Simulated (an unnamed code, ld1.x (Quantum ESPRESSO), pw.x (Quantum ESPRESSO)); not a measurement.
# Fe: does the PAW potential hold in the solid?

Fe, PAW, made with ld1.x (Quantum ESPRESSO) 7.5 (LDA (PW92), scalar-relativistic). Core [Ne], reference 3s2 3p6 3d6 4s1.5 4p0 (charge +0.5). Waves: 3s (bound): rcut 1.10, rcutus 1.25 bohr; 4s (bound): rcut 1.10, rcutus 1.25 bohr; 3p (bound): rcut 1.60, rcutus 1.70 bohr; 4p (bound, empty): rcut 1.60, rcutus 1.70 bohr; 3d (bound): rcut 0.90, rcutus 1.15 bohr; 3d channel at 2.05 Ry: rcut 0.90, rcutus 1.15 bohr. Local part: all-electron potential smoothed inside 1.00 bohr (lloc = -1). Core correction: Bessel-smoothed model core inside 0.75 bohr. Augmentation charge: BESSEL, radius 0.90 bohr.

Atomic tests: configuration tests: test run stopped at test 2 of 9 (negative rho); lowest eigenvalue of the overlap operator: -1.95 (p channel); it is negative, so in a basis up to 400 Ry S is not positive definite.

Crystal test: bcc Fe in pw.x 7.5, no spin, 17³ k-points, Fermi–Dirac smearing 0.01 Ry, cutoffs 170/900 Ry. The lattice is a test structure that the element need not adopt, and mesh and smearing are coarse. Spin polarisation and strong correlation are left out, which matters for this element.

pw.x input:

```
&control
  calculation='scf', prefix='x', pseudo_dir='./', outdir='./tmp', tstress=.true., disk_io='none'
/
&system
  ibrav=0, nat=1, ntyp=1, ecutwfc=170, ecutrho=900, nbnd=16,
  occupations='smearing', smearing='fd', degauss=0.01
/
&electrons
  conv_thr=1e-09, mixing_beta=0.4, electron_maxstep=70
/
ATOMIC_SPECIES
Fe 1.0 Fe.UPF
CELL_PARAMETERS angstrom
  -1.35029715 1.35029715 1.35029715
  1.35029715 -1.35029715 1.35029715
  1.35029715 1.35029715 -1.35029715
ATOMIC_POSITIONS crystal
Fe 0.0000 0.0000 0.0000
K_POINTS automatic
17 17 17 0 0 0
```

```bash
pw.x < Fe.scf.in > Fe.scf.out
```

Question: How does the run end?

Answer: Failed (cdiaghg: S matrix not positive definite). The atomic test gives a lowest overlap eigenvalue of -1.95 in the p channel. The ghost test of this file was not conclusive. Its overlap operator is not positive definite. Atomic configuration tests: test run stopped at test 2 of 9 (negative rho). The log shows:

```
Message from routine setup:
     using ibrav=0 with symmetry is DISCOURAGED, use correct ibrav instead
     lattice parameter (alat)  =       4.4197  a.u.
     unit-cell volume          =      66.4576 (a.u.)^3
     number of electrons       =        16.00
     number of Kohn-Sham states=           16
     kinetic-energy cutoff     =     170.0000  Ry
     charge density cutoff     =     900.0000  Ry
     scf convergence threshold =      1.0E-09
     Exchange-correlation= SLA  PW   NOGX NOGC
     number of k points=   165  Fermi-Dirac smearing, width (Ry)=  0.0100
     iteration #  1     ecut=   170.00 Ry     beta= 0.40
     Error in routine cdiaghg (50):
     S matrix not positive definite
```
